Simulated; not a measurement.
# GdTl3: one geometry, two states

An SCF can end in more than one state. Here GdTl3, a cell strained and shaken away from equilibrium, is run from each state found earlier: which lies lowest, and what else changes?

Method: DFT, PBE, plane waves, PAW.

### 1 The system as given

Cell: a = 9.671 Å, b = 4.806 Å, c = 4.823 Å, α = 90.13°, β = 90.38°, γ = 89.64°. Nearest neighbours (Å): Gd1: 10 Tl at 3.06 to 3.50; Gd2: 7 Tl at 3.01 to 3.47; Tl3: 8 Tl at 2.95 to 3.54, 3 Gd at 3.06 to 3.49; Tl4: 7 Tl at 3.20 to 3.70, 4 Gd at 3.42 to 3.47; Tl5: 8 Tl at 3.07 to 3.65, 3 Gd at 3.16 to 3.70; Tl6: 7 Tl at 2.95 to 3.70, 4 Gd at 3.01 to 3.74; Tl7: 4 Gd at 3.21 to 3.90, 8 Tl at 3.24 to 3.70; Tl8: 4 Gd at 3.04 to 3.71, 8 Tl at 3.15 to 3.70.

Its coordinates follow in the input file.

The states: A, Gd1 up, Gd2 down (collinear spin); B, Gd1 up, Gd2 up (collinear spin). Each run reads its own saved solution as saved_state.

### 2 Run from state A

Contents of input.yaml:

```yaml
crystal:
  lattice:
    - [9.670791, 0.030008, -0.031861]
    - [0.015004, 4.805585, -0.005249]
    - [-0.01593, -0.005249, 4.823447]
  atoms:
    - { symbol: Gd, position: [0.003028, 0.039622, 0.93033], spin: 7.0 }
    - { symbol: Gd, position: [0.55411, 0.981248, 0.059896], spin: -7.0 }
    - { symbol: Tl, position: [0.015733, 0.497497, 0.492409] }
    - { symbol: Tl, position: [0.502479, 0.484069, 0.555231] }
    - { symbol: Tl, position: [0.236461, 0.95265, 0.481437] }
    - { symbol: Tl, position: [0.792922, 0.917421, 0.457258] }
    - { symbol: Tl, position: [0.243121, 0.495956, 0.987497] }
    - { symbol: Tl, position: [0.752857, 0.462469, 0.993034] }
kpoints:
  mp_grid: { grid: [2, 4, 4], shift: [0.5, 0.5, 0.0] }
magnetization:
  spin_polarized: true
scf:
  occupations: { method: fermi_dirac }
  lower_state_search: "off"
  max_iter: 200
hamiltonian:
  pseudopotentials: { kind: paw }
  xc: pbe
basis:
  ecutwfc: 420
  fft_grid_basis: typed
output:
  forces: true
  stress: true
  eigenvalues: true
  bader: true
  populations: true
  elf: true
  write_potential: true
  volumetric_format: npy
  dos:
    e_range: [-12, 8]
    de: 0.05
    projected: { site_lists: { Gd: [Gd], Tl: [Tl] } }
checkpoint:
  read: saved_state
```

The program printed (excerpt; [...] marks lines left out):

```text
Warning: checkpoint.read: basis.xc_grid differs: saved 1, current 2 (points along each axis for each point of the dense box; where the key is left out runs that use forces, runs that use the stress, dielectric runs by a finite field, finite-displacement phonons, runs of [...]
Warning: RAYON_NUM_THREADS=1 ignored (pool sized by the plan → 1); use --threads N
Gd: projections on atomic orbitals take those of the free atom [Kr 4d10] 4f7 5s2 5p6 5d1 6s2, of charge +0.00 (hamiltonian.pseudopotentials.projection_atoms); the dataset's partial waves leave at most 2.5e-4 of an orbital's norm unspanned inside its sphere
[...]
Pseudopotentials: kind: paw
Pseudopotential: Gd, paw, valence charge 18, recommended cutoff 420 eV (normal), Gd.paw
Pseudopotential: Tl, paw, valence charge 13, recommended cutoff 420 eV (normal), Tl.paw
Functional definition: PBE
[...]
Crystal: 8 atoms, lattice volume = 224.159 Å³
Basis set: ecut = 420 eV, 4325 PW (Γ), exchange–correlation on 144×72×72 points (8 copies of the dense FFT grid, shifted against one another)
Bands: 77, of which v1, the nominal top of the filled ones, is band 57 counted from 1 (56 counted from 0)
Symmetry: 1 space group operations
Space group: P1 (ITA 1), of the structure as read, at distance tolerance 6.1e-5 Å
Magnetic group: BNS 1.1 (UNI 1), of the structure as read, at distance tolerance 6.1e-5 Å
k-points: 16 of 32 (time reversal used)
[...]
Starting moments: Σ|m| = 14 μB on 2 of 8 sites; this step starts from the density that it was given
[...]
Free energy (F): -87330.280745 eV
[...]
E sigma→0 (E₀):  -87330.164506 eV
Entropy (-TS):   -0.232478 eV (-29.060 meV/atom)
Fermi energy:    11.723541 eV
[...]
--- Forces (eV/Å), atoms counted from 1 ---
  atom   1  Gd     0.23892333    -0.72065016     1.14003648
  atom   2  Gd    -1.62268858    -0.06713729    -0.65457488
  atom   3  Tl    -0.13451884    -0.35249859    -0.53997395
  atom   4  Tl    -0.09332797    -0.08919483    -0.25112926
  atom   5  Tl     0.94439498     0.54129535    -0.23482094
  atom   6  Tl    -0.44686961     0.54602124     0.41581557
  atom   7  Tl     0.65933653    -0.09876585     0.22313990
  atom   8  Tl     0.45478530     0.24093240    -0.09848044
[...]
--- Stress (GPa, compression-positive) ---
        3.513194      -0.371219       1.375911
       -0.371219       2.863942      -0.263497
        1.375911      -0.263497       2.590305
  P = ⅓ Tr σ = 2.9891 GPa (29.891 kbar)
--- Band table (eV; the first three rows and the last of 32) ---
[...]
--- Löwdin populations: 8 sites ---
  site symbol       q [e]    m [muB]
     0     Gd     17.5929     7.1462
     1     Gd     17.4591    -7.1498
     2     Tl     13.1057    -0.0074
     3     Tl     13.1788    -0.0140
     4     Tl     13.1087     0.0089
     5     Tl     13.1369     0.0098
     6     Tl     13.1307     0.0056
     7     Tl     13.1462    -0.0103
  spilling = 0.001236 (of n_electrons = 114.000000)
--- Bader charges: 8 sites ---
  site symbol  charge [e]  shift [e]    m [muB]
     0     Gd      1.2757     0.0000     7.0510
     1     Gd      1.3023     0.0000    -7.0540
     2     Tl     -0.3915     0.0000     0.0253
     3     Tl     -0.4662     0.0000    -0.0546
     4     Tl     -0.3292     0.0000     0.0179
     5     Tl     -0.5167     0.0000     0.0098
     6     Tl     -0.3404     0.0000     0.0129
     7     Tl     -0.5339     0.0000    -0.0196
  estimated error of the sums over rays = 6.9e-4 e
```

It took 2.3 min on 1 thread of an x86-64 CPU, shared host; peak memory 0.84 GiB.

### 3 What state A looks like

Counts of states in windows (eV from the Fermi level; tetrahedra), total and projected:

| from | to | total | up | down | Gd d | Gd f | Tl s | Tl p |
| --- | --- | --- | --- | --- | --- | --- | --- | --- |
| -8.0 | -7.0 | 1.81 | 0.90 | 0.92 | 0.13 | 0.00 | 1.02 | 0.53 |
| -7.0 | -6.0 | 2.48 | 1.25 | 1.24 | 0.19 | 0.01 | 1.41 | 0.70 |
| -6.0 | -5.0 | 3.54 | 1.77 | 1.77 | 0.34 | 0.22 | 2.14 | 0.69 |
| -5.0 | -4.0 | 15.93 | 7.92 | 8.01 | 0.26 | 13.70 | 1.50 | 0.38 |
| -4.0 | -3.0 | 0.29 | 0.19 | 0.10 | 0.03 | 0.04 | 0.19 | 0.03 |
| -3.0 | -2.0 | 1.79 | 0.90 | 0.88 | 0.26 | 0.01 | 0.12 | 1.23 |
| -2.0 | -1.0 | 4.50 | 2.25 | 2.25 | 0.95 | 0.04 | 0.25 | 3.02 |
| -1.0 | 0.0 | 5.65 | 2.81 | 2.84 | 1.74 | 0.29 | 0.36 | 3.04 |
| 0.0 | 1.0 | 17.24 | 8.67 | 8.59 | 1.46 | 13.13 | 0.44 | 1.97 |
| 1.0 | 2.0 | 5.24 | 2.64 | 2.59 | 2.15 | 0.37 | 0.54 | 1.89 |
| 2.0 | 3.0 | 6.70 | 3.21 | 3.49 | 3.82 | 0.06 | 0.53 | 1.78 |
| 3.0 | 4.0 | 7.05 | 3.57 | 3.48 | 3.38 | 0.02 | 0.78 | 2.12 |

By element, from the tables in the log (a charge is positive for electrons lost): Löwdin charges also hold the electrons that the projection spills.

| element | atoms | Bader charge (e) | Bader volume (Å³) | Löwdin charge (e) | Bader moment, size (μB) |
| --- | --- | --- | --- | --- | --- |
| Gd | 2 | +1.28 to +1.30 | 20.4 to 22.5 | +0.41 to +0.54 | 7.05 |
| Tl | 6 | -0.53 to -0.33 | 27.9 to 33.1 | -0.18 to -0.11 | 0.01 to 0.05 |

Löwdin charges rest on a small set of atomic orbitals that misses 0.1 % of the electrons, so they need not add up to the cell's charge and can differ from Bader's even in sign.

The main site moments: Gd1 up, Gd2 down.

### 4 State B: the run

Edit input.yaml of step 2 so:

```diff
@@ -6,4 +6,4 @@
   atoms:
-    - { symbol: Gd, position: [0.003028, 0.039622, 0.93033], spin: 7.0 }
-    - { symbol: Gd, position: [0.55411, 0.981248, 0.059896], spin: -7.0 }
+    - { symbol: Gd, position: [0.003028, 0.039622, 0.93033] }
+    - { symbol: Gd, position: [0.55411, 0.981248, 0.059896] }
     - { symbol: Tl, position: [0.015733, 0.497497, 0.492409] }
```

The program printed (excerpt; [...] marks lines left out):

```text
Warning: checkpoint.read: basis.xc_grid differs: saved 1, current 2 (points along each axis for each point of the dense box; where the key is left out runs that use forces, runs that use the stress, dielectric runs by a finite field, finite-displacement phonons, runs of [...]
Warning: RAYON_NUM_THREADS=1 ignored (pool sized by the plan → 1); use --threads N
Gd: projections on atomic orbitals take those of the free atom [Kr 4d10] 4f7 5s2 5p6 5d1 6s2, of charge +0.00 (hamiltonian.pseudopotentials.projection_atoms); the dataset's partial waves leave at most 2.5e-4 of an orbital's norm unspanned inside its sphere
[...]
[... 4 set-up lines as earlier in the session ...]
[...]
Crystal: 8 atoms, lattice volume = 224.159 Å³
Basis set: ecut = 420 eV, 4325 PW (Γ), exchange–correlation on 144×72×72 points (8 copies of the dense FFT grid, shifted against one another)
[...]
  atom   8  Tl     0.46303934     0.24163154    -0.09865782
[...]
--- Stress (GPa, compression-positive) ---
        3.512924      -0.364749       1.376270
       -0.364749       2.886077      -0.288151
        1.376270      -0.288151       2.624785
  P = ⅓ Tr σ = 3.0079 GPa (30.079 kbar)
--- Band table (eV; the first three rows and the last of 32) ---
[...]
--- Löwdin populations: 8 sites ---
  site symbol       q [e]    m [muB]
     0     Gd     17.5893     7.1164
     1     Gd     17.4562     7.1233
     2     Tl     13.1067    -0.0236
     3     Tl     13.1799     0.0111
     4     Tl     13.1102    -0.0033
     5     Tl     13.1376    -0.0048
     6     Tl     13.1320    -0.0088
     7     Tl     13.1472    -0.0131
  spilling = 0.001237 (of n_electrons = 114.000000)
--- Bader charges: 8 sites ---
  site symbol  charge [e]  shift [e]    m [muB]
     0     Gd      1.2790     0.0000     7.0239
     1     Gd      1.3055     0.0000     7.0269
     2     Tl     -0.3926     0.0000     0.0039
     3     Tl     -0.4682     0.0000     0.0477
     4     Tl     -0.3305     0.0000     0.0195
     5     Tl     -0.5170     0.0000     0.0338
     6     Tl     -0.3414     0.0000     0.0112
     7     Tl     -0.5349     0.0000     0.0268
  estimated error of the sums over rays = 6.8e-4 e
```

Run time: 1.9 min. Hardware: 1 thread of an x86-64 CPU, shared host; peak memory 0.79 GiB.

### 5 What state B looks like

States per cell by energy window, from dos.tsv and pdos.tsv (tetrahedra; eV from the Fermi level):

| from | to | total | up | down | Gd d | Gd f | Tl s | Tl p |
| --- | --- | --- | --- | --- | --- | --- | --- | --- |
| -8.0 | -7.0 | 1.80 | 0.88 | 0.92 | 0.13 | 0.00 | 1.01 | 0.53 |
| -7.0 | -6.0 | 2.50 | 1.26 | 1.24 | 0.20 | 0.01 | 1.42 | 0.70 |
| -6.0 | -5.0 | 3.49 | 1.84 | 1.66 | 0.34 | 0.16 | 2.14 | 0.69 |
| -5.0 | -4.0 | 15.99 | 14.81 | 1.18 | 0.26 | 13.78 | 1.49 | 0.38 |
| -4.0 | -3.0 | 0.28 | 0.22 | 0.06 | 0.03 | 0.04 | 0.18 | 0.03 |
| -3.0 | -2.0 | 1.81 | 0.96 | 0.84 | 0.26 | 0.01 | 0.12 | 1.24 |
| -2.0 | -1.0 | 4.48 | 2.49 | 2.00 | 0.96 | 0.04 | 0.25 | 3.00 |
| -1.0 | 0.0 | 5.66 | 2.66 | 3.00 | 1.73 | 0.27 | 0.37 | 3.07 |
| 0.0 | 1.0 | 17.11 | 1.95 | 15.19 | 1.41 | 13.14 | 0.43 | 1.91 |

The bands computed are complete only to about 1.6 eV above the Fermi level.

Gathered by element (positive charge: electrons given up): Löwdin charges also hold the electrons that the projection spills.

| element | atoms | Bader charge (e) | Bader volume (Å³) | Löwdin charge (e) | Bader moment, size (μB) |
| --- | --- | --- | --- | --- | --- |
| Gd | 2 | +1.28 to +1.31 | 20.4 to 22.5 | +0.41 to +0.54 | 7.02 to 7.03 |
| Tl | 6 | -0.53 to -0.33 | 27.9 to 33.1 | -0.18 to -0.11 | 0.00 to 0.05 |

Löwdin charges rest on a small set of atomic orbitals that misses 0.1 % of the electrons, so they need not add up to the cell's charge and can differ from Bader's even in sign.

The main site moments: Gd1 up, Gd2 up.

### 6 Results

| state | free energy (meV/atom) | largest site moment (μB) | size of the net moment (μB/cell) | gap (eV) | pressure (GPa) | largest force (eV/Å) | SCF cycles |
| --- | --- | --- | --- | --- | --- | --- | --- |
| A | 0.0 | 6.96 | 0.01 | metal | 3.0 | 1.75 | 14 |
| B | 1.8 | 6.94 | 14.19 | metal | 3.0 | 1.74 | 10 |

What this shows: State A wins by 1.8 meV per atom over B. The atoms are far from rest (forces to 1.8 eV/Å), so order and character hold for this geometry alone. Every run converged, so convergence alone does not show that a state is the lowest.

Keep in mind: an open f shell without a U or exact exchange, whose levels then sit too near the Fermi level; the k mesh is coarse for a cell without a gap.
